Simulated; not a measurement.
ReB₂: reading a single point

```
Re B
1.0
     1.47731    2.56260   -0.00052
    -1.47572    2.56168    0.00009
    -0.00157   -0.00064    7.60579
Re B
2 4
Direct
  0.33940 0.30969 0.22886
  0.66694 0.68576 0.74052
  0.29064 0.35910 0.54988
  0.68802 0.68241 0.03527
  0.36566 0.32398 0.94884
  0.65643 0.61739 0.44841
```

Method: PBEsol, with U_eff = 0.73 eV on Re d (all-electron-ortho-atomic projectors), spin-orbit coupling; PAW, plane waves to 420 eV, 7×7×3 (shifted by 0, 0, 0.5 steps) mesh, fermi-dirac occupations (width 0.0262 eV), atoms fixed.

The state carries no moments; the state need not be the lowest.

**Charges.** Bader charges in e: Re +0.44, B -0.24 to -0.20. In the mean Re gives up most and B takes most.
**Forces.** The largest is on Re1: 3.22 eV/Å, components (-0.46, 0.51, 3.15). It makes 166° with the line to a nearest neighbour, B5 at 2.13 Å, pointing away from it.
**Stress.** The pressure is -16.4 GPa (compression positive), so with the atoms held at these fractions the cell would first shrink; the forces are large, so a full relaxation may end otherwise. The principal stresses -18.2, -16.7, -14.4 GPa differ, so its shape would change too.
**At the Fermi level.** It is a metal, with about 2 states/eV a cell as the mean within 0.25 eV of the Fermi level, mostly Re d (83 %) and B p (15 %).

Origin: a strained cell with displaced atoms, so it need not be a known compound. Caveats: the k mesh is coarse if the cell is a metal; atoms or cell far from equilibrium; the SCF threshold is loose for a stress.

The run behind this (6 atoms in its input) took 4.7 min of wall time on 2 threads (processor not recorded). The program was a development build.
